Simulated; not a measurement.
# What settings do to one calculation: (001) superlattice of 2 and 2 atomic planes of zincblende CdTe and MgTe, in-plane a of MgTe, 4 atoms

unnamed code (PAW, plane waves), atoms fixed. The base input:

```yaml
crystal:
  lattice:
    - [3.219405, 3.219405, 0.000000]
    - [-3.219405, 3.219405, 0.000000]
    - [0.000000, 0.000000, 6.482968]
  atoms:
    - { symbol: Cd, position: [0.997015, 0.997761, 0.998470] }
    - { symbol: Te, position: [0.502493, 0.998425, 0.253774] }
    - { symbol: Te, position: [0.993919, 0.496472, 0.752747] }
    - { symbol: Mg, position: [0.497647, 0.497763, 0.500397] }
kpoints:
  mp_grid: { grid: [4, 4, 2] }
hamiltonian:
  xc: pbesol
scf:
  occupations: { method: fermi_dirac, width: 0.01 }
output:
  forces: true
  eigenvalues: true
  stress: true
  populations: true
```

Command:

```sh
dft run in.yaml --threads 7 --pin off --max-ram 13300MiB --runs-dir r --events-out ev --progress --plain
```

It converged in 7 iterations and 2.2 s of wall time on 7 threads of a Neoverse-V2 processor, on a host shared with other runs; peak host memory 0.68 GiB; largest force component 0.26 eV/Å, pressure 0.30 GPa. The cutoff was the default, 420 eV. The base isn't a converged reference: it has few k points, and its atoms are unrelaxed. Each run below changes the keys shown and caps the iterations.

```
run                                                                                          changed         ending  iterations  free energy less the base (meV per atom)  rms change of forces (eV/Å)  change of pressure (GPa)  wall time (s, shared host)
  1                             accuracy low (cutoff and grids as in the base), max_iter 14, xc rpbe      converged           7                                other zero                        0.155                      3.26                     1.7 CPU
  2  accuracy low (cutoff and grids as in the base), max_iter 70, k points a 2×2×2 mesh centred on Γ      converged           7                                     193.4                        0.099                      1.17                     0.8 CPU
  3                                              mixing algorithm msr1, mixing beta 0.4, max_iter 90      converged           7                                       0.0                        0.000                      0.00                     1.7 CPU
  4                                                               mixing algorithm msr1, max_iter 80      converged           7                                       0.0                        0.000                      0.00                     1.7 CPU
  5                                         xc pbe, dispersion d3bjatm, n_extra_bands 1, max_iter 60      converged           7                                other zero                        0.114                      0.19                     1.4 CPU
  6                                                         width 0.5 eV, max_iter 6, ecutwfc 240 eV  not converged           –                                         –                            –                         –                           –
  7                                                        xc_grid 1 (2 is the default), max_iter 80      converged           7                                       0.0                        0.000                      0.00                     1.5 CPU
  8                                                dr2_threshold 0.0001, ecutwfc 180 eV, max_iter 50      converged           6                                   16128.7                        0.351                      1.38                     0.7 CPU
```

«Other zero»: another functional, charge or dispersion term moves the zero of energy, so the difference says nothing of accuracy.

Task: Which changes leave the result alone, and which of the same physical model moves the forces most?

Result: The forces move by under 0.002 eV/Å in runs 3, 4, 7. Run 8 (dr2_threshold 0.0001, ecutwfc 180 eV, max_iter 50) moves them most among the runs with the same functional, charge and dispersion term, by 0.351 eV/Å.

Task: Why did some runs give no result?

Result: - run 6: did not converge after 6 iterations: dr2 = 2.72e-6 (threshold 1.00e-7), under the density mixer `msr1`, which `scf.mixing.algorithm: auto` chose by the deck's other keys (type `scf.mixing.algorithm: msr1` to keep it);
